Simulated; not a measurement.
Method: DFT PBE, scalar-relativistic, plane waves, PAW. Settings: cutoff 420 eV, Γ-centred meshes spaced at most about 0.3 Å⁻¹, and about 0.25 Å⁻¹ or finer for metals (2π included), Gaussian smearing. No spin polarisation.

Temperature and zero-point effects are left out.

**Question.** Order these relaxed structures of Ge2W3 by energy, lowest first, with the energy over the lowest of them.
A.

Space group R-3m:H (No. 166). a = 4.592 Å, b = 4.592 Å, c = 13.175 Å, α = 90.00°, β = 90.00°, γ = 120.00°
| atom | site | symmetry | x | y | z |
| --- | --- | --- | --- | --- | --- |
| Ge | 6c | 3m | 0.3333 | 0.6667 | 0.8666 |
| W | 6c | 3m | 0.6667 | 0.3333 | 0.9338 |
| W | 3a | -3m | 0.0000 | 0.0000 | 0.0000 |

B.

Space group P-3m1 (No. 164). a = 4.294 Å, b = 4.294 Å, c = 5.354 Å, α = 90.00°, β = 90.00°, γ = 120.00°
```csv
atom,site,symmetry,x,y,z
Ge,2d,3m.,0.3333,0.6667,0.2010
W,1a,-3m.,0.0000,0.0000,0.0000
W,2d,3m.,0.3333,0.6667,0.6865
```

**Answer.** A (0 meV/atom), B (394 meV/atom). Counting Ge atoms around W (those within 1.25 times the shortest such distance or 1.15 times the sum of covalent radii, 1.27 where that leaves under three; a plus sign parts nearer from farther groups; a slash parts the counts of unlike sites): A has W 4+3/2+6; B has W 5/6. Both come from invented guesses. Even the lowest of the cells shown lies +0.39 eV/atom against the elements.

These runs have no spin–orbit coupling, which can matter for W. Cells relaxed within their symmetry can be saddle points. Some types were kept out of the candidates beforehand, so the set may lack a known form.
